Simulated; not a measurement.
**ZnSnN2 (wurtzite-type ZnSnN2, cations shuffled on the ordered cell's sites): levels of theory**

The task, for ZnSnN2 (wurtzite-type ZnSnN2, cations shuffled on the ordered cell's sites): compare levels of theory; the runs are relaxing cell and atoms and single point.

Method: DFT PBEsol, scalar-relativistic, plane waves, PAW, and further levels as typed in the inputs.

## Step 1: The system as given

The structure is triclinic, space group P1 (No. 1). The conventional cell has a = 5.481 Å, b = 6.737 Å, c = 11.709 Å, α = 90.00°, β = 90.00°, γ = 90.00°. Zn (site symmetry 1) is surrounded by 4 N at 2.05 to 2.07 Å. Around Zn (site symmetry 1) lie 4 N at 2.06 to 2.08 Å. Only part of the 32 independent sites is listed.

Structure file:

```cif
data_structure
_symmetry_space_group_name_H-M 'P1'
_symmetry_Int_Tables_number 1
_cell_length_a 5.4806
_cell_length_b 6.7375
_cell_length_c 11.7085
_cell_angle_alpha 90.000
_cell_angle_beta 90.000
_cell_angle_gamma 90.000
_cell_volume 432.34
loop_
_atom_site_label
_atom_site_type_symbol
_atom_site_symmetry_multiplicity
_atom_site_Wyckoff_symbol
_atom_site_fract_x
_atom_site_fract_y
_atom_site_fract_z
_atom_site_occupancy
Zn1 Zn 1 a 0.00119 0.12505 0.70847 1
Zn2 Zn 1 a 0.50119 0.62505 0.54153 1
Zn3 Zn 1 a 0.00073 0.62494 0.70580 1
Zn4 Zn 1 a 0.50073 0.37506 0.79420 1
Zn5 Zn 1 a 0.00073 0.87506 0.95580 1
Zn6 Zn 1 a 0.00119 0.37495 0.45847 1
Zn7 Zn 1 a 0.50073 0.12494 0.04420 1
Zn8 Zn 1 a 0.00073 0.87506 0.45580 1
Sn1 Sn 1 a 0.50119 0.87495 0.79153 1
Sn2 Sn 1 a 0.00119 0.37495 0.95847 1
Sn3 Sn 1 a 0.50073 0.12494 0.54420 1
Sn4 Sn 1 a 0.00119 0.12505 0.20847 1
Sn5 Sn 1 a 0.50119 0.87495 0.29153 1
Sn6 Sn 1 a 0.50119 0.62505 0.04153 1
Sn7 Sn 1 a 0.00073 0.62494 0.20580 1
Sn8 Sn 1 a 0.50073 0.37506 0.29420 1
N1 N 1 a 0.62165 0.62563 0.70880 1
N2 N 1 a 0.12165 0.37437 0.79120 1
N3 N 1 a 0.12165 0.12563 0.54120 1
N4 N 1 a 0.62165 0.87437 0.95880 1
N5 N 1 a 0.62644 0.12421 0.71014 1
N6 N 1 a 0.12644 0.87579 0.78986 1
N7 N 1 a 0.12644 0.62421 0.53986 1
N8 N 1 a 0.62644 0.37579 0.96014 1
N9 N 1 a 0.62165 0.62563 0.20880 1
N10 N 1 a 0.12165 0.37437 0.29120 1
N11 N 1 a 0.12165 0.12563 0.04120 1
N12 N 1 a 0.62165 0.87437 0.45880 1
N13 N 1 a 0.62644 0.12421 0.21014 1
N14 N 1 a 0.12644 0.87579 0.28986 1
N15 N 1 a 0.12644 0.62421 0.03986 1
N16 N 1 a 0.62644 0.37579 0.46014 1
```

## Step 2: Relaxing cell and atoms: ZnSnN2 (wurtzite-type ZnSnN2, cations shuffled on the ordered cell's sites), no spin

Contents of input.yaml:

```yaml
crystal:
  lattice:
    - [11.7085462, 0.0, 0.0]
    - [0.0, 6.7374542, 0.0]
    - [0.0, 0.0, 5.48058331]
  atoms:
    - { symbol: Zn, position: [0.29153131, 0.87494525, 0.99881237] }
    - { symbol: Zn, position: [0.45846869, 0.37494525, 0.49881237] }
    - { symbol: Zn, position: [0.29420021, 0.37506264, 0.9992746] }
    - { symbol: Zn, position: [0.20579979, 0.62493736, 0.4992746] }
    - { symbol: Zn, position: [0.04420021, 0.12493736, 0.9992746] }
    - { symbol: Zn, position: [0.54153131, 0.62505475, 0.99881237] }
    - { symbol: Zn, position: [0.95579979, 0.87506264, 0.4992746] }
    - { symbol: Zn, position: [0.54420021, 0.12493736, 0.9992746] }
    - { symbol: Sn, position: [0.20846869, 0.12505475, 0.49881237] }
    - { symbol: Sn, position: [0.04153131, 0.62505475, 0.99881237] }
    - { symbol: Sn, position: [0.45579979, 0.87506264, 0.4992746] }
    - { symbol: Sn, position: [0.79153131, 0.87494525, 0.99881237] }
    - { symbol: Sn, position: [0.70846869, 0.12505475, 0.49881237] }
    - { symbol: Sn, position: [0.95846869, 0.37494525, 0.49881237] }
    - { symbol: Sn, position: [0.79420021, 0.37506264, 0.9992746] }
    - { symbol: Sn, position: [0.70579979, 0.62493736, 0.4992746] }
    - { symbol: "N", position: [0.291197975, 0.37436694, 0.37835473] }
    - { symbol: "N", position: [0.208802025, 0.62563306, 0.87835473] }
    - { symbol: "N", position: [0.458802025, 0.87436694, 0.87835473] }
    - { symbol: "N", position: [0.041197975, 0.12563306, 0.37835473] }
    - { symbol: "N", position: [0.28985791, 0.87578583, 0.37355931] }
    - { symbol: "N", position: [0.21014209, 0.12421417, 0.87355931] }
    - { symbol: "N", position: [0.46014209, 0.37578583, 0.87355931] }
    - { symbol: "N", position: [0.03985791, 0.62421417, 0.37355931] }
    - { symbol: "N", position: [0.791197975, 0.37436694, 0.37835473] }
    - { symbol: "N", position: [0.708802025, 0.62563306, 0.87835473] }
    - { symbol: "N", position: [0.958802025, 0.87436694, 0.87835473] }
    - { symbol: "N", position: [0.541197975, 0.12563306, 0.37835473] }
    - { symbol: "N", position: [0.78985791, 0.87578583, 0.37355931] }
    - { symbol: "N", position: [0.71014209, 0.12421417, 0.87355931] }
    - { symbol: "N", position: [0.96014209, 0.37578583, 0.87355931] }
    - { symbol: "N", position: [0.53985791, 0.62421417, 0.37355931] }
scf:
  occupations: { method: gaussian, width: 0.05 }
output:
  forces: true
  stress: true
  eigenvalues: true
  write_density: true
  write_potential: true
  elf: true
  volumetric_format: npy
kpoints:
  mp_grid: { grid: [2, 3, 4] }
hamiltonian:
  xc: pbesol
relax:
  f_tol: 0.003
  max_steps: 80
  cell: { stress_tol: 0.03 }
```

Launch:

```sh
$ dft run input.yaml --threads 8 --pin off --max-ram 32768MiB --backend cpu --events-out ev --progress --plain --runs-dir out
```

Log:

```text
Warning: RAYON_NUM_THREADS=8 ignored (pool sized by the plan → 8); use --threads N
Engine: dft, x86_64-unknown-linux-gnu
Pseudopotentials: kind: paw
Pseudopotential: Zn, paw, valence charge 12, recommended cutoff 420 eV (normal), Zn.paw
Pseudopotential: Sn, paw, valence charge 14, recommended cutoff 420 eV (normal), Sn.paw
Pseudopotential: N, paw, valence charge 5, recommended cutoff 420 eV (normal), N.paw
Functional definition: PBEsol
  exchange = pbesol_x
  correlation = pbesol_c
Crystal: 32 atoms, lattice volume = 432.340 Å³
Basis set: ecut = 420 eV, 8467 PW (Γ), exchange–correlation on 160×96×80 points (8 copies of the dense FFT grid, shifted against one another)
Bands: 176, of which v1, the nominal top of the filled ones, is band 144 counted from 1 (143 counted from 0)
Symmetry: 1 space group operations
Space group: P1 (ITA 1), of the structure as read, at distance tolerance 7.6e-5 Å
k-points: 14 of 24 (time reversal used)
Non-local potential: Zn, projectors of the file, l = 0: 2, l = 1: 2, l = 2: 3, l = 3: 1
Non-local potential: Sn, projectors of the file, l = 0: 2, l = 1: 2, l = 2: 2, l = 3: 2
Non-local potential: N, projectors of the file, l = 0: 2, l = 1: 2, l = 2: 1
PAW form: soft (Blöchl's): semilocal exchange-correlation on the pseudo side does not see the compensation charge
PAW frozen core: Zn, regenerated for the run's functional, and the local potential with it (the file was generated under x = pbe(κ = 0.804, μ = 0.2195149727645171), c = pbe(β = 0.06672455060314922))
PAW frozen core: Sn, regenerated for the run's functional, and the local potential with it (the file was generated under x = pbe(κ = 0.804, μ = 0.2195149727645171), c = pbe(β = 0.06672455060314922))
PAW frozen core: N, regenerated for the run's functional, and the local potential with it (the file was generated under x = pbe(κ = 0.804, μ = 0.2195149727645171), c = pbe(β = 0.06672455060314922))
PAW one-centre angular grid: Zn, 590 points (default); XC on 64 Gauss nodes
PAW one-centre angular grid: Sn, 590 points (default); XC on 64 Gauss nodes
PAW one-centre angular grid: N, 110 points (default); XC on 64 Gauss nodes
Initial density: superposition of atomic densities (neutral atoms: chi_scale 0, normalization atom), corrected by the library's trained network
Initial wavefunctions: pseudopotential atomic-orbital guess
Functional: x = pbesol(κ = 0.804, μ = 0.12345679012345678), c = pbesol(β = 0.046)
SCF iter   1: F=—  HF=-79896.357646 eV  |F-HF|=—  |Δ(HF+E_count)|=         —  Δρ=1.28e-2  dr2=8.74e-1  ethr=1.77e-3  ⟨swp⟩=6.0  Hψ=10331  notcnv=0  defer=194
preconditioner: auto → Resta (q_TF=auto, 2.550 Å⁻¹)  ε∞=5.2  [insulator: Δε(μ)=0.057 eV  Ē_g=14.866 eV  σ=0.050 eV  W_gap=0.51  n_scr=128 (ndim 8)  ℏωp=30.3 eV  f_vac=0.008  D(μ)=5.51/eV (n_scr^D=24)  ε∞_Penn≈5.2]
SCF iter   2: F=—  HF=-79896.189668 eV  |F-HF|=—  |Δ(HF+E_count)|=   1.68e-1  Δρ=4.94e-3  dr2=1.42e-1  ethr=3.04e-4  ⟨swp⟩=2.0  Hψ=2914  notcnv=0  defer=367
preconditioner: auto → Kerker (q_TF=auto, 2.550 Å⁻¹)  [metal: Δε(μ)=0.037 eV  Ē_g=14.875 eV  σ=0.050 eV  W_gap=0.39  n_scr=128 (ndim 8)  ℏωp=30.3 eV  f_vac=0.008  D(μ)=9.06/eV (n_scr^D=56)]
SCF iter   3: F=—  HF=-79896.163298 eV  |F-HF|=—  |Δ(HF+E_count)|=   2.64e-2  Δρ=1.48e-3  dr2=9.41e-3  ethr=4.93e-5  ⟨swp⟩=2.1  Hψ=3593  notcnv=0  defer=367
SCF iter   4: F=—  HF=-79896.162275 eV  |F-HF|=—  |Δ(HF+E_count)|=   1.02e-3  Δρ=6.87e-4  dr2=2.42e-3  ethr=3.27e-6  ⟨swp⟩=2.0  Hψ=3220  notcnv=0  defer=367
SCF iter   5: F=—  HF=-79896.161806 eV  |F-HF|=—  |Δ(HF+E_count)|=   4.69e-4  Δρ=2.90e-4  dr2=7.72e-4  ethr=8.42e-7  ⟨swp⟩=2.0  Hψ=3187  notcnv=0  defer=367
SCF iter   6: F=—  HF=-79896.161785 eV  |F-HF|=—  |Δ(HF+E_count)|=   2.18e-5  Δρ=2.09e-4  dr2=4.38e-4  ethr=2.68e-7  ⟨swp⟩=2.0  Hψ=3495  notcnv=0  defer=367
SCF iter   7: F=—  HF=-79896.161756 eV  |F-HF|=—  |Δ(HF+E_count)|=   2.90e-5  Δρ=6.99e-5  dr2=8.14e-5  ethr=1.52e-7  ⟨swp⟩=1.1  Hψ=2099  notcnv=0  defer=367
SCF iter   8: F=—  HF=-79896.161638 eV  |F-HF|=—  |Δ(HF+E_count)|=   1.18e-4  Δρ=4.88e-5  dr2=2.32e-5  ethr=2.82e-8  ⟨swp⟩=2.0  Hψ=3253  notcnv=0  defer=367
SCF iter   9: F=—  HF=-79896.161633 eV  |F-HF|=—  |Δ(HF+E_count)|=   4.69e-6  Δρ=2.06e-5  dr2=1.10e-5  ethr=8.06e-9  ⟨swp⟩=2.0  Hψ=3204  notcnv=0  defer=367
SCF iter  10: F=—  HF=-79896.161632 eV  |F-HF|=—  |Δ(HF+E_count)|=   1.30e-6  Δρ=7.24e-6  dr2=1.39e-6  ethr=3.82e-9  ⟨swp⟩=2.1  Hψ=2630  notcnv=0  defer=367
SCF iter  11: F=—  HF=-79896.161632 eV  |F-HF|=—  |Δ(HF+E_count)|=   2.90e-8  Δρ=4.68e-6  dr2=3.60e-7  ethr=4.82e-10  ⟨swp⟩=2.0  Hψ=2663  notcnv=0  defer=367
SCF iter  12: F=—  HF=-79896.161632 eV  |F-HF|=—  |Δ(HF+E_count)|=   1.97e-8  Δρ=5.16e-6  dr2=1.43e-7  ethr=3.47e-11  ⟨swp⟩=16.6  Hψ=20869  notcnv=0
SCF iter  13: F=-79896.161632 eV  HF=-79896.161632 eV  |F-HF|=3.97e-8  |Δ(HF+E_count)|=   4.98e-8  Δρ=1.76e-6  dr2=4.23e-8  ethr=3.47e-11  ⟨swp⟩=9.0  Hψ=14906  notcnv=0
SCF 1 converged in 13 iterations: F = -79896.161632 eV  dr2 = 4.23e-8
relax step   1: F+E_penalty+E_count = -79896.16163153 eV  Δ(F+E_penalty+E_count) = +0.000e0 eV  max|allowed force component| = 3.076e0 eV/Å  Δτ_max = 0.0000 Å  P = +2.108 GPa  Ω = 432.340 Å³  (13 SCF iters, dr2 threshold 1.00e-7 eV, accepted)
[... from here on, the SCF cycles and remarks between the steps are left out, and one step in 2 is shown ...]
relax step   2: F+E_penalty+E_count = -79897.88610051 eV  Δ(F+E_penalty+E_count) = -1.724e0 eV  max|allowed force component| = 1.271e0 eV/Å  Δτ_max = 0.1951 Å  P = -1.092 GPa  Ω = 437.070 Å³  energy of the carried Pulay correction = -1.460e-2 eV  (11 SCF iters, dr2 threshold 3.20e-6 eV, accepted)
relax step   4: F+E_penalty+E_count = -79898.15454983 eV  Δ(F+E_penalty+E_count) = +1.434e-1 eV  max|allowed force component| = 4.509e-1 eV/Å  Δτ_max = 0.2000 Å  P = -0.749 GPa  Ω = 435.424 Å³  energy of the carried Pulay correction = -9.539e-3 eV  (11 SCF iters, dr2 threshold 3.20e-6 eV, rejected (line search))
relax step   6: F+E_penalty+E_count = -79898.41201551 eV  Δ(F+E_penalty+E_count) = -9.420e-3 eV  max|allowed force component| = 2.885e-2 eV/Å  Δτ_max = 0.0256 Å  P = -0.023 GPa  Ω = 434.280 Å³  energy of the carried Pulay correction = -6.008e-3 eV  (7 SCF iters, dr2 threshold 1.44e-6 eV, accepted)
relax step   8: F+E_penalty+E_count = -79898.41271884 eV  Δ(F+E_penalty+E_count) = -1.022e-4 eV  max|allowed force component| = 1.582e-3 eV/Å  Δτ_max = 0.0017 Å  P = -0.003 GPa  Ω = 434.165 Å³  energy of the carried Pulay correction = -5.653e-3 eV  (10 SCF iters, dr2 threshold 1.16e-9 eV, accepted)
relax step  10: F+E_penalty+E_count = -79898.41995468 eV  Δ(F+E_penalty+E_count) = -1.321e-4 eV  max|allowed force component| = 1.491e-3 eV/Å  Δτ_max = 0.0017 Å  P = +0.001 GPa  Ω = 434.133 Å³  energy of the carried Pulay correction = +8.133e-5 eV  (9 SCF iters, dr2 threshold 5.16e-9 eV, accepted)
relax step  11: F+E_penalty+E_count = -79898.41977898 eV  Δ(F+E_penalty+E_count) = +1.757e-4 eV  max|allowed force component| = 1.517e-3 eV/Å  Δτ_max = 0.0000 Å  P = +0.001 GPa  Ω = 434.133 Å³  stress off target by 6.71e-3 GPa  SCF on the basis re-selected at this cell (its energy is not comparable with the rows above)  (10 SCF iters)
[... 1 line left out ...]
SCF converged after 10 iterations
Free energy (F): -79898.419779 eV
Harris-Foulkes:  -79898.419779 eV  (|F-HF|=1.46e-11)
Internal energy: -79898.414827 eV  (E = F + TS)
E sigma→0 (E₀):  -79898.417303 eV
Entropy (-TS):   -0.004952 eV (-0.155 meV/atom)
Fermi energy:    10.553800 eV
--- Per-component energies (eV) ---
  E_band       = -69.796015
  E_kinetic    = 4615.459437
  E_local      = -22885.678120  (includes V_loc(G=0)·N_el)
  E_nonlocal   = 5434.434847
  E_hartree    = 10772.342977
  E_xc         = -5054.021183
  E_vxc        = -2392.738556  (∫ρ·V_xc dr)
  E_paw        = -48853.894594  (= ΣΔE_a)
  E_vpaw       = -6385.958166  (= ΣTr[D̂ρ^β])
  E_aug_tail   = -0.001394  (compensation charges beyond the density's cutoff)
  E_ewald      = -23936.163937
  E_core_change = 9.107139  (= ΣΔE_core)
  E_smearing   = -0.004952  (= −TS)
  E_closure    = 0.000000  (closes the sum)
  Σ components = -79898.419779   (vs F -79898.419779, Δ=0.00e0)
--- Forces (eV/Å), atoms counted from 1 ---
  atom   1  Zn     0.00018505    -0.00053432    -0.00007420
  atom   2  Zn     0.00053167    -0.00014922    -0.00081114
  atom   3  Zn    -0.00135929     0.00061003    -0.00022943
  atom   4  Zn    -0.00059270     0.00064431     0.00025243
  atom   5  Zn     0.00048779     0.00037938    -0.00057099
  atom   6  Zn     0.00041237     0.00095896     0.00050955
  atom   7  Zn    -0.00022862     0.00028246     0.00044799
  atom   8  Zn    -0.00051351    -0.00106672     0.00056805
  atom   9  Sn     0.00033842    -0.00058935     0.00065347
  atom  10  Sn     0.00055624     0.00052975     0.00017371
  atom  11  Sn    -0.00085357     0.00056865     0.00008422
  atom  12  Sn     0.00036900    -0.00021654    -0.00001648
  atom  13  Sn     0.00027539    -0.00042831     0.00064939
  atom  14  Sn    -0.00076400    -0.00036649     0.00059794
  atom  15  Sn     0.00140703     0.00031605    -0.00040355
  atom  16  Sn    -0.00029353     0.00053376     0.00012614
  atom  17  N      0.00007497    -0.00068651    -0.00002779
  atom  18  N     -0.00008078     0.00011748    -0.00034459
  atom  19  N      0.00151732     0.00016576    -0.00006969
  atom  20  N      0.00044508     0.00069898    -0.00019451
  atom  21  N     -0.00056249     0.00044292    -0.00073190
  atom  22  N     -0.00004664     0.00001092    -0.00018053
  atom  23  N      0.00041396    -0.00040615    -0.00049051
  atom  24  N     -0.00083827    -0.00092067     0.00007156
  atom  25  N      0.00028137     0.00010128    -0.00018917
  atom  26  N     -0.00031606    -0.00038656    -0.00000402
  atom  27  N     -0.00017652     0.00003359     0.00017626
  atom  28  N      0.00029325    -0.00013428    -0.00000872
  atom  29  N     -0.00055366     0.00003978     0.00001811
  atom  30  N     -0.00035044    -0.00015786    -0.00014248
  atom  31  N     -0.00088581    -0.00043213    -0.00002162
  atom  32  N      0.00082814     0.00004095     0.00018229
  max |Σ_I F_I| component: 1.16e-6 eV/Å
--- Stress (GPa, compression-positive) ---
        0.005435       0.001400       0.002936
        0.001400       0.000455      -0.000222
        0.002936      -0.000222      -0.001959
  P = ⅓ Tr σ = 0.0013 GPa (0.013 kbar)
--- Band table (eV; the first three rows and the last of 14) ---
[... 4 lines left out ...]
--- Relaxed structure (9 steps of the walk, 8 accepted, 2 SCFs on fresh bases) ---
  F+E_penalty+E_count = -79898.41977898 eV   max|allowed force component| = 1.517e-3 eV/Å   (the final SCF, on the basis selected at the relaxed cell)
  cell:  # Å, volume = 434.1327 Å³
    - [11.625996105543226, -0.01998735321421495, 0.007958539763650277]
    - [-0.01150133198090776, 6.796711304666456, 8.685762033594056e-5]
    - [0.0037252652426338845, 7.0654346616482e-5, 5.494080261502126]
  atoms:
    - { symbol: Zn, position: [0.2939961012277736, 0.8780456065218152, 0.9887625743132281] }
    - { symbol: Zn, position: [0.44506532426324263, 0.37539882405554664, 0.5095005413765501] }
    - { symbol: Zn, position: [0.3007815328833464, 0.3729368944826972, 0.9938053119559729] }
    - { symbol: Zn, position: [0.21807365514035984, 0.6182119994909252, 0.5018645444942956] }
    - { symbol: Zn, position: [0.05773207561965567, 0.12064379066696618, 1.0022200557576397] }
    - { symbol: Zn, position: [0.5160433317503125, 0.6177210584553217, 0.996477525836168] }
    - { symbol: Zn, position: [0.9674437293522766, 0.8774019100540748, 0.5110032745808252] }
    - { symbol: Zn, position: [0.515137548289751, 0.12993339066983264, 0.9980756109684535] }
    - { symbol: Sn, position: [0.2145921594114858, 0.13064375904009157, 0.5022195155261293] }
    - { symbol: Sn, position: [0.062250030797662434, 0.6341001933375469, 1.00290409983765] }
    - { symbol: Sn, position: [0.448321002465985, 0.8700921712755157, 0.5062166086602767] }
    - { symbol: Sn, position: [0.8025023492868906, 0.8754250581372368, 1.0035223221277887] }
    - { symbol: Sn, position: [0.6912354781800284, 0.12098083454815195, 0.5019712239214938] }
    - { symbol: Sn, position: [0.9707706869563074, 0.37366490916383116, 0.5014524605674812] }
    - { symbol: Sn, position: [0.7932013820698843, 0.3765346827029847, 0.9945150794563055] }
    - { symbol: Sn, position: [0.6925832275939934, 0.6281644141978617, 0.5022331836008677] }
    - { symbol: N, position: [0.28894295793363123, 0.3783589933772381, 0.36057394452895974] }
    - { symbol: N, position: [0.22043903012779442, 0.6232443882573772, 0.8655102144337339] }
    - { symbol: N, position: [0.4625289380565411, 0.8734951005546008, 0.8771265545040341] }
    - { symbol: N, position: [0.03921545180009096, 0.12022246507858106, 0.37186351701595055] }
    - { symbol: N, position: [0.28541129281503097, 0.8718880892643739, 0.36201026058037394] }
    - { symbol: N, position: [0.21322886709303987, 0.12647836874290852, 0.875918665965774] }
    - { symbol: N, position: [0.4648174807632356, 0.3733252331362619, 0.8633647274065225] }
    - { symbol: N, position: [0.037927569988482956, 0.6312298871725531, 0.37862348934364914] }
    - { symbol: N, position: [0.7886847535561817, 0.37407683299940303, 0.3828358435508618] }
    - { symbol: N, position: [0.7100362826473903, 0.6286940433802913, 0.8826032836026001] }
    - { symbol: N, position: [0.9671321591539849, 0.8773625025222269, 0.8797084762149254] }
    - { symbol: N, position: [0.531541034882198, 0.12421446492488465, 0.36631350196318224] }
    - { symbol: N, position: [0.7905515012125106, 0.87588968921211, 0.3870785842195037] }
    - { symbol: N, position: [0.7135067722591348, 0.12206486481065476, 0.880971706213636] }
    - { symbol: N, position: [0.9635628001962537, 0.3785520494025075, 0.883645964785841] }
    - { symbol: N, position: [0.532743492225541, 0.6210035303636243, 0.36511541268932196] }
```

Run time: 2.4 min. Hardware: 8 threads of Intel Xeon 6975P-C (Granite Rapids), shared host; peak memory 3.5 GiB.

Relaxation path:

| step | E - E(step 1) (eV/cell) | largest force component (eV/Å) | pressure (GPa) | volume (Å³) |
| --- | --- | --- | --- | --- |
| 1 | 0.0000 | 3.0756 | 2.11 | 432.34 |
| 2 | -1.7245 | 1.2705 | -1.09 | 437.07 |
| 3 | -2.1363 | 0.5084 | -0.14 | 433.10 |
| 4 | -1.9929 | 0.4509 | -0.75 | 435.42 |
| 5 | -2.2410 | 0.1520 | -0.12 | 434.47 |
| 6 | -2.2504 | 0.0289 | -0.02 | 434.28 |
| 7 | -2.2510 | 0.0043 | 0.00 | 434.19 |
| 8 | -2.2511 | 0.0016 | 0.00 | 434.17 |
| 9 | -2.2582 | 0.0017 | 0.00 | 434.17 |
| 10 | -2.2583 | 0.0015 | 0.00 | 434.13 |
| 11 | -2.2581 | 0.0015 | 0.00 | 434.13 |

Step 1 is the start. Steps 9, 11 each repeat the geometry before them on a plane-wave basis chosen anew, so the energy can jump there without any move. Step 4 was tried and not accepted.

|  | before | after | change |
| --- | --- | --- | --- |
| a (Å) | 11.709 | 11.626 | -0.7 % |
| b (Å) | 6.737 | 6.797 | +0.9 % |
| c (Å) | 5.481 | 5.494 | +0.2 % |
| β (°) | 90.00 | 89.92 | -0.1 % |
| γ (°) | 90.00 | 90.20 | +0.2 % |
| volume (Å³/atom) | 13.51 | 13.57 | +0.4 % |
| shortest distance (Å) | 2.048 | 1.906 | -6.9 % |
| space group (0.01 Å) | P1 | P1 | same |

Density in a lattice plane of the grid's cell (edges 11.63 and 5.49 Å, at 0.120 of the third edge), which holds Zn and Sn and N.

Values in e/Å³, 6 rows by 12 columns:
```
 0.18  0.38  1.62  2.16  0.09  0.08  0.44  0.17  1.58  2.16  0.10  0.05
 0.07  0.08  0.51  0.65  0.07  0.05  0.07  0.10  0.72  0.43  0.05  0.04
 0.66  0.64  4.09  7.36  0.14  0.10  0.68  0.63 11.02  2.34  0.07  0.08
 2.06  1.82  0.37  0.46  0.07  0.10  2.55  1.47  0.60  0.27  0.05  0.08
 0.32  0.49  0.09  0.06  0.04  0.07  0.54  0.26  0.07  0.08  0.05  0.04
 1.27 17.35  0.68  0.67  0.10  0.17 29.15  0.76  0.61  0.79  0.11  0.07
```
Columns run along the first of these edges and rows up along the second, over one cell in 12 and 6 even steps from the bottom left corner. Atoms in the plane (fractional): Zn at (0.06, 0.00), Zn at (0.52, 1.00), Sn at (0.21, 0.50), Sn at (0.69, 0.50), N at (0.04, 0.37), N at (0.21, 0.88), N at (0.53, 0.37), N at (0.71, 0.88).

ELF in the same plane.

Values, 6 rows by 12 columns:
```
0.13 0.19 0.78 0.71 0.15 0.09 0.20 0.12 0.82 0.72 0.21 0.04
0.06 0.08 0.29 0.28 0.10 0.04 0.06 0.11 0.24 0.31 0.07 0.04
0.74 0.72 0.09 0.03 0.18 0.13 0.77 0.56 0.01 0.18 0.08 0.15
0.75 0.79 0.22 0.25 0.08 0.14 0.63 0.77 0.28 0.20 0.04 0.15
0.26 0.19 0.08 0.05 0.03 0.08 0.21 0.26 0.06 0.07 0.05 0.05
0.11 0.00 0.67 0.76 0.11 0.15 0.00 0.14 0.81 0.72 0.19 0.07
```
Columns run along the first of these edges and rows up along the second, over one cell in 12 and 6 even steps from the bottom left corner. Atoms in the plane (fractional): Zn at (0.06, 0.00), Zn at (0.52, 1.00), Sn at (0.21, 0.50), Sn at (0.69, 0.50), N at (0.04, 0.37), N at (0.21, 0.88), N at (0.53, 0.37), N at (0.71, 0.88).

Both are smooth fields of the valence electrons: close to the nuclei they are not physical.

The highest ELF values outside the cores: 0.89 in the shell around N, 0.7 Å from N; 0.88 on the N–Zn line, 0.7 Å from N; 0.85 on the N–Sn line, 0.7 Å from N.

[end of part 1 of 2]
